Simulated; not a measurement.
**Relaxing an invented Y2Hf2F structure**

Level of theory: DFT PBE, scalar-relativistic, plane waves, PAW. Cutoff 420 eV, Gaussian smearing, Γ-centred meshes. Cell and atoms relax first on a coarse mesh, the cell is then made exact in the group found at 0.06 to 0.08 Å, and last on a converged mesh; the steps can't lower the symmetry of their start. No spin polarisation.

A trial structure of Y2Hf2F was built thus: random cell by space group and Wyckoff sites (P-4m2, No. 115). The dimensions are guesses.

```
Y Hf F
1.0
     3.96002    0.00000    0.00000
     0.00000    3.96002    0.00000
     0.00000    0.00000    6.27439
Y Hf F
2 2 1
Direct
  0.00000 0.50000 0.64074
  0.50000 0.00000 0.35926
  0.00000 0.50000 0.04038
  0.50000 0.00000 0.95962
  0.50000 0.50000 0.50000
```

Energies over the elements count from the elements' standard structures at the same level (F₂ as a molecule), with no fitted energy shifts.

**Question.** What does it relax into?

**Answer.** The symmetry stays P-4m2 (No. 115). The volume per atom grows by 20.6 %, from 19.7 to 23.7 Å³. The shortest distance goes from 2.17 Å (Y–F) to 2.39 Å (Y–F). The ratio c/a of the conventional cell changes by a factor of 1.37. Conventional cell: a = 3.793 Å, c = 8.250 Å. Y is surrounded by 2 F at 2.39 Å, 5 Hf at 3.27–3.39 Å and 8 Y at 3.79–3.95 Å; Hf is surrounded by 4 Hf at 2.94 Å, 5 Y at 3.27–3.39 Å and 4 Hf at 3.79 Å; F has 4 Y at 2.39 Å.

```
CELL_PARAMETERS angstrom
3.79257 0.00000 0.00000
0.00000 3.79257 0.00000
0.00000 0.00000 8.25017
ATOMIC_POSITIONS crystal
Y 0.00000 0.50000 0.67588
Y 0.50000 0.00000 0.32412
Hf 0.00000 0.50000 0.07280
Hf 0.50000 0.00000 0.92720
F 0.50000 0.50000 0.50000
```

**Question.** Give its energy and gap.

**Answer.**

- Energy over the elements: −0.85 eV/atom
- Gap on the 8×8×4 mesh of the 5-atom cell: 0 eV (a metal)

The last run used Gaussian smearing of 0.10 eV. Spin–orbit coupling, which can matter for Hf, is left out. The cell is a metal run without spin; a magnetic state may lie lower. Symmetry constrained the relaxation, so the result can be a saddle point. Another cell of the same search, in Amm2, lies 14 meV/atom lower, so this cell isn't the stable form at this level.

Run times: 3 of the runs behind this (PBE cell relaxation; inputs of 5 atoms) took 78 s to 6.7 min of wall time each, on one thread of Intel Xeon Platinum 8259CL (Skylake/Cascade Lake). Launch command: `dft run input.yaml --threads 1 --pin off --max-ram 2560MiB --backend cpu --events-out ev --progress --plain --runs-dir out`. The hosts were shared with other jobs. The program was a development build.
